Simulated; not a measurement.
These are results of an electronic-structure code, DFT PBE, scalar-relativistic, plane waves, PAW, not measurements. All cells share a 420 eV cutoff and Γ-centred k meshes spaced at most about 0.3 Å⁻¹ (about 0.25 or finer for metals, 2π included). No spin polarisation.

All energies are static (0 K, no zero-point motion).

Compare these two cells of Sb5O, each relaxed at this level.

A.

```cif
data_structure
_symmetry_space_group_name_H-M 'P6/mmm'
_symmetry_Int_Tables_number 191
_cell_length_a 6.1201
_cell_length_b 6.1201
_cell_length_c 7.2908
_cell_angle_alpha 90.000
_cell_angle_beta 90.000
_cell_angle_gamma 120.000
_cell_volume 236.49
loop_
_atom_site_label
_atom_site_type_symbol
_atom_site_symmetry_multiplicity
_atom_site_Wyckoff_symbol
_atom_site_fract_x
_atom_site_fract_y
_atom_site_fract_z
_atom_site_occupancy
Sb1 Sb 2 e 0.00000 0.00000 0.22547 1
Sb2 Sb 3 f 0.50000 0.00000 0.00000 1
O1 O 1 b 0.00000 0.00000 0.50000 1
```

B.

```cif
data_structure
_symmetry_space_group_name_H-M 'P-62m'
_symmetry_Int_Tables_number 189
_cell_length_a 6.6628
_cell_length_b 6.6628
_cell_length_c 3.8827
_cell_angle_alpha 90.000
_cell_angle_beta 90.000
_cell_angle_gamma 120.000
_cell_volume 149.27
loop_
_atom_site_label
_atom_site_type_symbol
_atom_site_symmetry_multiplicity
_atom_site_Wyckoff_symbol
_atom_site_fract_x
_atom_site_fract_y
_atom_site_fract_z
_atom_site_occupancy
Sb1 Sb 3 g 0.73237 0.00000 0.50000 1
Sb2 Sb 2 c 0.66667 0.33333 0.00000 1
O1 O 1 a 0.00000 0.00000 0.00000 1
```

Task: Which would you expect to be lower, and how large is the difference?

Result: B is lower, by 89 meV/atom. A has space group P6/mmm (No. 191), 39.4 Å³/atom and no gap on its mesh; B has space group P-62m (No. 189), 24.9 Å³/atom and no gap. Counting Sb atoms around O (those within 1.25 times the shortest such distance or 1.15 times the sum of covalent radii; the shortest distance is added where it is long for a bond), A has O 2 and B has O 6 from 2.6 Å. The denser one is the lower, and pressure would at first widen the difference. Even the lower one lies +0.09 eV/atom against the reference forms of the elements (uncorrected), a margin that errors in the energy of the gaseous reference can exceed. Both come from invented guesses. The lowest form computed isn't among them: it has space group I4/mmm (No. 139), 31.3 Å³/atom and lies 5 meV/atom below the best shown.

These runs have no spin–orbit coupling, which can matter for Sb. Cells relaxed within their symmetry can be saddle points. Some structure types and database cells were kept out of the candidates from the start, so a known form may be missing.
